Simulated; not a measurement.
Computed with DFT PBE, scalar-relativistic, plane waves, PAW. All cells share a 420 eV cutoff and Γ-centred k meshes spaced about 0.3 Å⁻¹ or finer (0.25 for metals, 2π included). No spin polarisation.

These relaxed cells of Be2CdSe3 both derive from the wurtzite structure, more or less distorted, and differ in how Be and Cd are arranged on its sites.

Cell 1.

```cif
data_structure
_symmetry_space_group_name_H-M 'P6_3mc'
_symmetry_Int_Tables_number 186
_cell_length_a 3.8523
_cell_length_b 3.8523
_cell_length_c 19.6350
_cell_angle_alpha 90.000
_cell_angle_beta 90.000
_cell_angle_gamma 120.000
_cell_volume 252.35
loop_
_atom_site_label
_atom_site_type_symbol
_atom_site_symmetry_multiplicity
_atom_site_Wyckoff_symbol
_atom_site_fract_x
_atom_site_fract_y
_atom_site_fract_z
_atom_site_occupancy
Be1 Be 2 b 0.33333 0.66667 0.67576 1
Be2 Be 2 b 0.66667 0.33333 0.82569 1
Cd1 Cd 2 b 0.66667 0.33333 0.50580 1
Se1 Se 2 b 0.66667 0.33333 0.63975 1
Se2 Se 2 b 0.33333 0.66667 0.78971 1
Se3 Se 2 b 0.33333 0.66667 0.43829 1
```

Cell 2.

```cif
data_structure
_symmetry_space_group_name_H-M 'Cmc2_1'
_symmetry_Int_Tables_number 36
_cell_length_a 11.6438
_cell_length_b 6.7340
_cell_length_c 6.3245
_cell_angle_alpha 90.000
_cell_angle_beta 90.000
_cell_angle_gamma 90.000
_cell_volume 495.90
loop_
_atom_site_label
_atom_site_type_symbol
_atom_site_symmetry_multiplicity
_atom_site_Wyckoff_symbol
_atom_site_fract_x
_atom_site_fract_y
_atom_site_fract_z
_atom_site_occupancy
Be1 Be 8 b 0.32734 0.84136 0.49301 1
Cd1 Cd 4 a 0.50000 0.67685 0.99638 1
Se1 Se 8 b 0.69036 0.85384 0.13525 1
Se2 Se 4 a 0.50000 0.28701 0.07711 1
```

**Question.** Which ordering is lower in energy, and by how much?

**Answer.** Cell 2 (Cmc2_1) is lower; cell 1 (P6_3mc) lies 90 meV/atom higher. Cell 2, 20.7 Å³/atom, gap 2.35 eV on its mesh: around Be lie 4 Se at 2.25–2.27 Å; Cd has 4 Se at 2.66–2.67 Å; around Se on a site of symmetry 1 lie 3 Be at 2.25–2.27 Å and 1 Cd at 2.67 Å; Se on a site of symmetry m is surrounded by 2 Be at 2.25 Å and 2 Cd at 2.66–2.67 Å. Cell 1, 21.0 Å³/atom, gap 1.40 eV on its mesh: Be on its first site has 4 Se at 2.24–2.33 Å; Be on its second site is surrounded by 4 Se at 2.21–2.33 Å; Cd has 4 Se at 2.59–2.63 Å; Se on its first site has 3 Be at 2.33 Å and 1 Cd at 2.63 Å; 2 more sites not described.

Kohn–Sham gaps at this level usually fall short of measured ones. With atoms moved at random, cell 2 came back. Cell 1 had no clear such test and can be a saddle point. Other orderings may lie lower.

Of two of the runs behind this (PBE cell relaxation; inputs of 12 atoms), the shorter took 6.8 min of wall time and the longer 8.3 min, on one thread of Arm Neoverse V1. Launch command: `dft run input.yaml --threads 1 --pin off --max-ram 2560MiB --backend cpu --events-out ev --progress --plain --runs-dir out`. The hosts were shared, so the times are rough. The program was a development build.
